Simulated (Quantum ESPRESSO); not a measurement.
# 2H-WSe2, 1 layer, rectangular cell: a series in strain along the first axis, part 2 of 7

Aim: how the results for 2H-WSe2, 1 layer, rectangular cell change with strain along the first axis.

Quantum ESPRESSO 7.5; plane-wave DFT, PBE, GBRV ultrasoft pseudopotentials.

So far. Step 2 (Relaxing cell and ions of the reference):  The last row is no step: it is a fresh SCF in the final cell with a new plane-wave basis, +0 meV from the row before.

### Step 3. Relaxation with pw.x, -4 %

File m0.relax.in:

```
&control
  prefix = 'm0.relax'
  outdir = './out'
  pseudo_dir = './pseudo'
  nstep = 40
  forc_conv_thr = 0.0003
  calculation = 'relax'
  tstress = .true.
/
&system
  ibrav = 0
  nat = 6
  ntyp = 2
  ecutwfc = 50
  ecutrho = 250
  occupations = 'smearing'
  smearing = 'fd'
  degauss = 0.002
/
&electrons
  conv_thr = 1e-09
  mixing_beta = 0.4
  electron_maxstep = 120
  mixing_mode = 'plain'
/
&ions
/
ATOMIC_SPECIES
  Se  78.9710  se_pbe_v1.uspp.F.UPF
  W   183.8400  w_pbe_v1.2.uspp.F.UPF
CELL_PARAMETERS angstrom
  3.18539253888000 0.00000000000000 0.00000000000000
  0.00000000000000 5.74717838100000 0.00000000000000
  0.00000000000000 0.00000000000000 18.74034793400000
ATOMIC_POSITIONS crystal
  Se  0.999999999900 0.333333105300 0.410336045800
  Se  0.500000000000 0.833333114300 0.410336054800
  W   0.000000000000 0.000000387200 0.500000000000
  W   0.500000000000 0.500000507000 0.500000000000
  Se  0.999999999900 0.333333105300 0.589663954200
  Se  0.500000000000 0.833333114300 0.589663945200
K_POINTS automatic
  10 6 1 0 0 0
```

Launch:

```
OMP_NUM_THREADS=1 mpirun -n 4 pw.x -nk 4 -in m0.relax.in > m0.relax.out
```

The program printed:

```text
[banner, memory and clock lines left out]
Program PWSCF v.7.5 starts
[citation notice left out]

[...]
Message from routine setup:
[...]
bravais-lattice index     =            0
     lattice parameter (alat)  =       6.0195  a.u.
     unit-cell volume          =    2315.2180 (a.u.)^3
     number of atoms/cell      =            6
     number of atomic types    =            2
     number of electrons       =        52.00
     number of Kohn-Sham states=           31
     kinetic-energy cutoff     =      50.0000  Ry
     charge density cutoff     =     250.0000  Ry
     scf convergence threshold =      1.0E-09
     mixing beta               =       0.4000
     number of iterations used =            8  plain     mixing
     energy convergence thresh.=      1.0E-04
     force convergence thresh. =      3.0E-04
     Exchange-correlation= SLA  PW   PBE  PBE
                           (   1   4   3   4   0   0   0)
     nstep                     =           40

[...]
PseudoPot. # 1 for Se read from file:
     ./pseudo/se_pbe_v1.uspp.F.UPF
     Pseudo is Ultrasoft + core correction, Zval =  6.0
     Generated by new atomic code, or converted to UPF format
     Using radial grid of  877 points,  6 beta functions with:
                l(1) =   0
                l(2) =   0
                l(3) =   1
                l(4) =   1
                l(5) =   2
                l(6) =   2
     Q(r) pseudized with  8 coefficients,  rinner =    1.300   1.300   1.300
                                                       1.300   1.300

     PseudoPot. # 2 for W  read from file:
     ./pseudo/w_pbe_v1.2.uspp.F.UPF
     Pseudo is Ultrasoft + core correction, Zval = 14.0
     Generated by new atomic code, or converted to UPF format
     Using radial grid of  923 points,  8 beta functions with:
                l(1) =   0
                l(2) =   0
                l(3) =   0
                l(4) =   1
                l(5) =   1
                l(6) =   2
                l(7) =   2
                l(8) =   3
     Q(r) pseudized with  6 coefficients,  rinner =    1.350   1.350   1.350
                                                       1.350   1.350   1.350
                                                       1.350

     atomic species   valence    mass     pseudopotential
     Se                6.00    78.97100     Se( 1.00)
     W                14.00   183.84000     W ( 1.00)

      4 Sym. Ops. (no inversion) found

[...]
number of k points=    24  Fermi-Dirac smearing, width (Ry)=  0.0020
[...]
Dense  grid:   154455 G-vectors     FFT dimensions: (  32,  60, 180)

     Smooth grid:   110729 G-vectors     FFT dimensions: (  27,  50, 160)

     Check: negative core charge=   -0.000001

     Initial potential from superposition of free atoms

     starting charge      51.7990, renormalised to      52.0000

     negative rho (up, down):  1.286E-01 0.000E+00
     Starting wfcs are   42 randomized atomic wfcs

     per-process dynamical memory:   146.4 Mb

     Self-consistent Calculation

     iteration #  1     ecut=    50.00 Ry     beta= 0.40
     Davidson diagonalization with overlap
     ethr =  1.00E-02,  avg # of iterations =  2.1

     Threshold (ethr) on eigenvalues was too large:
     Diagonalizing with lowered threshold

     Davidson diagonalization with overlap
     ethr =  2.78E-04,  avg # of iterations =  2.1

     negative rho (up, down):  1.317E-01 0.000E+00

     total energy              =    -492.90169980 Ry
     estimated scf accuracy    <       0.17501552 Ry

     iteration #  2     ecut=    50.00 Ry     beta= 0.40
[...]
negative rho (up, down):  1.331E-01 0.000E+00

[...]
total energy              =    -492.91265921 Ry
     estimated scf accuracy    <       0.07243150 Ry

     iteration #  3     ecut=    50.00 Ry     beta= 0.40
[...]
negative rho (up, down):  1.355E-01 0.000E+00

[...]
total energy              =    -492.92491535 Ry
     estimated scf accuracy    <       0.02392981 Ry

     iteration #  4     ecut=    50.00 Ry     beta= 0.40
[...]
negative rho (up, down):  1.372E-01 0.000E+00

[...]
total energy              =    -492.92734372 Ry
     estimated scf accuracy    <       0.00147184 Ry

     iteration #  5     ecut=    50.00 Ry     beta= 0.40
[...]
negative rho (up, down):  1.373E-01 0.000E+00

[...]
total energy              =    -492.92757255 Ry
     estimated scf accuracy    <       0.00059103 Ry

     iteration #  6     ecut=    50.00 Ry     beta= 0.40
[...]
negative rho (up, down):  1.373E-01 0.000E+00

[...]
total energy              =    -492.92759435 Ry
     estimated scf accuracy    <       0.00014131 Ry

[...]
iteration #  9     ecut=    50.00 Ry     beta= 0.40
[...]
negative rho (up, down):  1.373E-01 0.000E+00

[...]
total energy              =    -492.92766884 Ry
     estimated scf accuracy    <       0.00000007 Ry

     iteration # 10     ecut=    50.00 Ry     beta= 0.40
[...]
negative rho (up, down):  1.373E-01 0.000E+00

[...]
total energy              =    -492.92766891 Ry
     estimated scf accuracy    <       0.00000007 Ry

     iteration # 11     ecut=    50.00 Ry     beta= 0.40
[...]
negative rho (up, down):  1.372E-01 0.000E+00

[...]
total energy              =    -492.92766892 Ry
     estimated scf accuracy    <          1.3E-09 Ry

     iteration # 12     ecut=    50.00 Ry     beta= 0.40
[...]
negative rho (up, down):  1.372E-01 0.000E+00

[...]
End of self-consistent calculation

          k = 0.0000 0.0000 0.0000 ( 13803 PWs)   bands (ev):

   -73.4138 -73.4033 -37.7990 -37.6928 -37.6461 -37.5573 -37.5384 -37.4871
   -14.4022 -13.1215 -12.3893 -12.1837  -5.9987  -5.8102  -4.7105  -3.7652
    -2.1175  -1.9879  -1.7884  -1.7811  -1.4716  -0.6589  -0.5964  -0.4497
     0.0663   0.0759   3.1681   3.4339   3.4709   3.6498   3.8851

          k = 0.0000 0.0924 0.0000 ( 13831 PWs)   bands (ev):

   -73.4131 -73.4040 -37.7832 -37.6897 -37.6493 -37.5739 -37.5350 -37.4906
[...]
convergence has been achieved in  12 iterations

     negative rho (up, down):  1.372E-01 0.000E+00

     Forces acting on atoms (cartesian axes, Ry/au):

     atom    1 type  1   force =     0.00000000   -0.00606876   -0.01765161
     atom    2 type  1   force =     0.00000000   -0.00606980   -0.01765232
     atom    3 type  2   force =     0.00000000    0.01213852    0.00000000
     atom    4 type  2   force =     0.00000000    0.01213860    0.00000000
     atom    5 type  1   force =     0.00000000   -0.00606876    0.01765161
     atom    6 type  1   force =     0.00000000   -0.00606980    0.01765232

     Total force =     0.041090     Total SCF correction =     0.000025

     Computing stress (Cartesian axis) and pressure

     negative rho (up, down):  1.372E-01 0.000E+00
          total   stress  (Ry/bohr**3)                   (kbar)     P=       19.87
   0.00025053   0.00000000   0.00000000           36.85        0.00        0.00
   0.00000000   0.00006191   0.00000000            0.00        9.11        0.00
   0.00000000   0.00000000   0.00009277            0.00        0.00       13.65

     BFGS Geometry Optimization
     Energy error            =      1.7E-03 Ry
     Gradient error          =      1.8E-02 Ry/Bohr

     number of scf cycles    =   1
     number of bfgs steps    =   0

     energy             new  =    -492.9276689146 Ry

     new trust radius        =       0.0186667347 bohr
     new conv_thr            =       0.0000000010 Ry

ATOMIC_POSITIONS (crystal)
Se               0.9999999999        0.3327743184        0.4098376115
Se               0.5000000000        0.8327742311        0.4098376005
W                0.0000000000        0.0011180537        0.5000000000
W                0.5000000000        0.5011181807        0.5000000000
Se               0.9999999999        0.3327743184        0.5901623885
Se               0.5000000000        0.8327742311        0.5901623995

[...]
NEW-OLD atomic charge density approx. for the potential

     Check: negative core charge=   -0.000001

     negative rho (up, down):  1.370E-01 0.000E+00

     per-process dynamical memory:   196.2 Mb

[...]
!    total energy              =    -492.92897421 Ry
[...]
Total force =     0.022956     Total SCF correction =     0.000013
[...]
number of bfgs steps    =   1
[...]
energy             new  =    -492.9289742124 Ry
[...]
new trust radius        =       0.0205334082 bohr
[...]
!    total energy              =    -492.92958752 Ry
[...]
Total force =     0.006828     Total SCF correction =     0.000013
[...]
number of bfgs steps    =   2
[...]
energy             new  =    -492.9295875152 Ry
[...]
new trust radius        =       0.0079874727 bohr
[...]
!    total energy              =    -492.92964675 Ry
[...]
Total force =     0.002427     Total SCF correction =     0.000008
[...]
number of bfgs steps    =   3
[...]
energy             new  =    -492.9296467500 Ry
[...]
new trust radius        =       0.0014623623 bohr
[...]
!    total energy              =    -492.92965167 Ry
[...]
Total force =     0.001074     Total SCF correction =     0.000005
[...]
number of bfgs steps    =   4
[...]
energy             new  =    -492.9296516706 Ry
[...]
new trust radius        =       0.0010286289 bohr
[...]
Self-consistent Calculation

     iteration #  1     ecut=    50.00 Ry     beta= 0.40
     Davidson diagonalization with overlap
     ethr =  1.00E-06,  avg # of iterations =  2.0

     Threshold (ethr) on eigenvalues was too large:
     Diagonalizing with lowered threshold

     Davidson diagonalization with overlap
     ethr =  1.71E-10,  avg # of iterations =  6.2

     negative rho (up, down):  1.366E-01 0.000E+00

     total energy              =    -492.92965269 Ry
     estimated scf accuracy    <       0.00000007 Ry

[...]
iteration #  7     ecut=    50.00 Ry     beta= 0.40
[...]
negative rho (up, down):  1.366E-01 0.000E+00

[...]
End of self-consistent calculation

          k = 0.0000 0.0000 0.0000 ( 13803 PWs)   bands (ev):

   -73.4220 -73.4116 -37.7890 -37.6893 -37.6439 -37.5508 -37.5272 -37.4765
   -14.3009 -13.1005 -12.2880 -12.1354  -5.9271  -5.7537  -4.6540  -3.6674
    -1.9674  -1.8429  -1.8283  -1.8246  -1.3372  -0.6085  -0.6059  -0.2689
     0.0130   0.1738   3.1985   3.4246   3.5535   3.5601   3.8132

          k = 0.0000 0.0924 0.0000 ( 13831 PWs)   bands (ev):

   -73.4213 -73.4123 -37.7734 -37.6863 -37.6469 -37.5671 -37.5239 -37.4800
   -14.1971 -13.0477 -12.4749 -12.2162  -5.6452  -5.6180  -4.4498  -3.7280
    -2.1201  -2.0339  -1.8841  -1.7849  -1.2343  -0.7404  -0.6325  -0.4362
    -0.0120   0.0917   3.0805   3.1136   3.1551   3.3504   3.8821

[...]
the Fermi energy is     1.4648 ev

!    total energy              =    -492.92965270 Ry
     estimated scf accuracy    <          8.9E-12 Ry
     smearing contrib. (-TS)   =      -0.00000000 Ry
     internal energy E=F+TS    =    -492.92965270 Ry

     The total energy is F=E-TS. E is the sum of the following terms:
     one-electron contribution =   -1857.22130288 Ry
     hartree contribution      =     930.60041785 Ry
     xc contribution           =    -201.50221121 Ry
     ewald contribution        =     635.19344354 Ry

     convergence has been achieved in   7 iterations

     negative rho (up, down):  1.366E-01 0.000E+00

     Forces acting on atoms (cartesian axes, Ry/au):

     atom    1 type  1   force =     0.00000000    0.00002694    0.00003555
     atom    2 type  1   force =     0.00000000    0.00002703    0.00003567
     atom    3 type  2   force =     0.00000000   -0.00005401    0.00000000
     atom    4 type  2   force =     0.00000000   -0.00005395    0.00000000
     atom    5 type  1   force =     0.00000000    0.00002694   -0.00003555
     atom    6 type  1   force =     0.00000000    0.00002703   -0.00003567

     Total force =     0.000118     Total SCF correction =     0.000005

     Computing stress (Cartesian axis) and pressure

     negative rho (up, down):  1.366E-01 0.000E+00
          total   stress  (Ry/bohr**3)                   (kbar)     P=       11.48
   0.00020755   0.00000000   0.00000000           30.53        0.00        0.00
   0.00000000   0.00003097   0.00000000            0.00        4.56        0.00
   0.00000000   0.00000000  -0.00000431            0.00        0.00       -0.63

     Energy error            =      1.0E-06 Ry
     Gradient error          =      5.4E-05 Ry/Bohr

     bfgs converged in   6 scf cycles and   5 bfgs steps
     (criteria: energy <  1.0E-04 Ry, force <  3.0E-04 Ry/Bohr)

     End of BFGS Geometry Optimization

     Final energy             =    -492.9296527025 Ry

     File ./out/m0.relax.bfgs deleted, as requested
Begin final coordinates

ATOMIC_POSITIONS (crystal)
Se               0.9999999999        0.3324511659        0.4090011645
Se               0.5000000000        0.8324511994        0.4090011630
W                0.0000000000        0.0017642981        0.5000000000
W                0.5000000000        0.5017643045        0.5000000000
Se               0.9999999999        0.3324511659        0.5909988355
Se               0.5000000000        0.8324511994        0.5909988370
End final coordinates

[...]
```

Elapsed: 13 min, on 4 MPI ranks of Arm Neoverse N1, shared host; peak memory 1.7 GiB; 52 min of CPU time.

The steps of the relaxation:

| step | energy less that of the first step (eV) | largest force (eV/Å) |
| --- | --- | --- |
| 1 | 0.0000 | 0.4799 |
| 2 | -0.0178 | 0.2832 |
| 3 | -0.0261 | 0.0865 |
| 4 | -0.0269 | 0.0330 |
| 5 | -0.0270 | 0.0159 |
| 6 | -0.0270 | 0.0014 |

The atoms that moved most (Å):

| atom | dx | dy | dz | length |
| --- | --- | --- | --- | --- |
| Se2 | 0.000 | -0.005 | -0.025 | 0.026 |
| Se6 | 0.000 | -0.005 | 0.025 | 0.026 |
| Se5 | 0.000 | -0.005 | 0.025 | 0.026 |
| Se1 | 0.000 | -0.005 | -0.025 | 0.026 |
| W3 | 0.000 | 0.010 | 0.000 | 0.010 |
| W4 | 0.000 | 0.010 | 0.000 | 0.010 |

The relaxation lowers the energy by 4 meV an atom.

Numbers from this step:

- free energy: -6706.6496 eV
- Fermi energy: 1.465 eV

[end of part 2 of 7]

[Logs are printed without paths, hosts, clocks, repeated set-up lines and the standing remarks that a program may print on its own settings, such as how far it seeks lower states.]

[Hosts, paths, dates, database ids (printed as entryN), source tags and the programs' standing remarks are cut or masked in the printed files.]

[Maps of the electrostatic potential energy from the unnamed code leave out the sawtooth potential of an applied field or a dipole correction, so their vacuum need not be flat; planar profiles and work functions include it.]
